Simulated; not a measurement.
**Nb3Rh: input and output**

Input file of the program:

```yaml
crystal:
  lattice:
    - [5.14855946, 0.0, 0.0]
    - [0.0, 5.14855946, 0.0]
    - [0.0, 0.0, 5.14855946]
  atoms:
    - { symbol: Rh, position: [0.0, 0.0, 0.0] }
    - { symbol: Rh, position: [0.5, 0.5, 0.5] }
    - { symbol: Nb, position: [0.25, 0.0, 0.5] }
    - { symbol: Nb, position: [0.5, 0.75, 0.0] }
    - { symbol: Nb, position: [0.75, 0.0, 0.5] }
    - { symbol: Nb, position: [0.5, 0.25, 0.0] }
    - { symbol: Nb, position: [0.0, 0.5, 0.75] }
    - { symbol: Nb, position: [0.0, 0.5, 0.25] }
  symmetry: { tolerance: 0.0003 }
kpoints:
  mp_grid: { grid: [5, 5, 5], shift: [0, 0, 0] }
  band_path:
    path:
      - [0.0, 0.0, 0.0]
      - [0.0, 0.5, 0.0]
      - [0.5, 0.5, 0.0]
      - [0.0, 0.0, 0.0]
      - [0.5, 0.5, 0.5]
      - [0.0, 0.5, 0.0]
      - [0.5, 0.5, 0.5]
      - [0.5, 0.5, 0.0]
    npoints: 8
magnetization:
  spin_polarized: false
scf:
  occupations: { method: gaussian, width: 0.0162 }
  lower_state_search: "off"
  max_iter: 200
hamiltonian:
  pseudopotentials: { kind: paw }
  xc: r2scan
basis:
  ecutwfc: 500
  fft_grid_basis: typed
output:
  forces: true
  stress: true
  eigenvalues: true
  bader: true
  populations: true
  elf: true
  write_potential: true
  volumetric_format: npy
  dos:
    e_range: [-12, 8]
    de: 0.05
    projected: { site_lists: { Nb: [Nb], Rh: [Rh] } }
checkpoint:
  read: saved_state
```

The saved state is an earlier solution for the same cell, perhaps on another mesh. 

Parts of the output:

```
Pseudopotentials: kind: paw
Pseudopotential: Rh, paw, valence charge 17, recommended cutoff 500 eV (meta_gga), Rh.paw
Pseudopotential: Nb, paw, valence charge 13, recommended cutoff 500 eV (meta_gga), Nb.paw
Functional definition: r2SCAN
  exchange = r2scan_x(k0 = k0, k1 = k1, a1 = a1)
  correlation = r2scan_c
Crystal: 8 atoms, lattice volume = 136.476 Å³
Basis set: ecut = 500 eV, 3431 PW (Γ), exchange–correlation on 160×160×160 points (64 copies of the dense FFT grid, shifted against one another)
Bands: 68, of which v1, the nominal top of the filled ones, is band 56 counted from 1 (55 counted from 0)
Symmetry: 48 space group operations
Space group: Pm-3n (ITA 223), of the structure as read, at distance tolerance 1.5e-3 Å
k-points: 10 of 125
Initial density: read from a saved state, or passed on in memory by an earlier SCF of this step, an earlier step, the calling program or the single point that the run made first
Functional: x = r2scan, c = r2scan; τ floored in thin density (d = 2e-4 eV/Å³)
Free energy (F): -40214.7770 eV
Harris-Foulkes:  -40214.7770 eV  (|F-HF|=7.86e-10)
Internal energy: -40214.7761 eV  (E = F + TS)
E sigma→0 (E₀):  -40214.7765 eV
Entropy (-TS):   -0.0009 eV (-0.113 meV/atom)
Fermi energy:    18.8309 eV
--- Per-component energies (eV) ---
  E_band       = -753.0116
  E_kinetic    = 3506.9869
  E_local      = -7839.8163  (includes V_loc(G=0)·N_el)
  E_nonlocal   = 1418.0722
  E_hartree    = 2637.5855
  E_xc         = -1453.5151
  E_vxc        = -2051.6992  (∫ρ·V_xc dr)
  E_paw        = -25746.4511  (= ΣΔE_a)
  E_vpaw       = -1193.9610  (= ΣTr[D̂ρ^β])
  E_aug_tail   = 0.0013  (compensation charges beyond the density's cutoff)
  E_vtau       = 132.2331  (kinetic-family band-sum trace: ∫τ·v_τ [+ j·A + Jᵃ·Aᵃ] dr)
  E_ewald      = -12735.7450
  E_core_change = -1.8945  (= ΣΔE_core)
  E_smearing   = -0.0009  (= −TS)
--- Stress (GPa, compression-positive) ---
        0.3514       0.0000       0.0000
        0.0000       0.3514       0.0000
        0.0000       0.0000       0.3514
  P = ⅓ Tr σ = 0.3514 GPa (3.514 kbar)
--- Löwdin populations: 8 sites ---
  site symbol       q [e]
     0     Rh     16.8418
     1     Rh     16.8418
     2     Nb     12.9377
     3     Nb     12.9377
     4     Nb     12.9377
     5     Nb     12.9377
     6     Nb     12.9377
     7     Nb     12.9377
  spilling = 0.0062 (of n_electrons = 112.0000)
--- Bader charges: 8 sites ---
  site symbol  charge [e]  shift [e]
     0     Rh     -1.8251     0.0000
     1     Rh     -1.8250     0.0000
     2     Nb      0.6084     0.0000
     3     Nb      0.6083     0.0000
     4     Nb      0.6083     0.0000
     5     Nb      0.6084     0.0000
     6     Nb      0.6083     0.0000
     7     Nb      0.6084     0.0000
```

Origin: a known structure type with other elements, at an estimated volume, so it need not be a known compound.

Run time: the run behind this (8 atoms in its input) took 94 s (wall time) on one thread (processor not recorded). The program was a development build.
